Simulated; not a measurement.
The system is CoP.

```
Co P
1.0
     2.73911    0.00000    0.00000
     0.00000    2.73911    0.00000
     0.00000    0.00000    2.96042
Co P
1 1
Direct
  0.00000 0.00000 0.00000
  0.50000 0.50000 0.50000
```

The cell was built by a generator and needn't be a form met in nature.

Base run:

- Program: an electronic-structure code
- Functional: r2SCAN
- Potentials or basis: built-in PAW
- Cutoff: 500 eV (not typed: the program's choice for these potentials)
- k mesh: 10 × 10 × 9
- Occupations: fermi-dirac, width 0.05 eV
- Spin: collinear spin, ferromagnetic start
- Starting moments: [2.0, 0.0] μB

Its results: band gap on the k mesh none (metal or under the smearing width); pressure 0.9 GPa; net moment 1.06 μB per cell; site moments Co +1.11; P +0.04 μB.

Task: The run is repeated on the same cell with these changes: hubbard terms from none to Co d U = 2 eV; hubbard projectors from none to ortho-atomic (the default). What comes out?

Result: Band gap on the k mesh none (metal or under the smearing width); pressure 6.1 GPa; net moment 1.33 μB per cell; site moments Co +1.41; P +0.05 μB.

Caveats: the magnetic or orbital state may not be the lowest; a cell with one magnetic atom can't hold antiferromagnetic order, which such compounds often take; the PAW data sets come from PBE, with cores solved anew for the run's functional, which leaves a small shift of forces and pressure; the U is typed as a test and isn't derived for this compound (some runs).

Run times: of two timed runs behind this (inputs of 2 atoms), the shorter took 19 s of wall time and the longer 24 s, on 2 threads of Arm Neoverse V1. Launch command: `dft run input.yaml --threads 2 --pin off --max-ram 5632MiB --backend cpu --events-out ev --progress --plain --runs-dir out`. The hosts were shared, so the times are rough. The program was a development build.
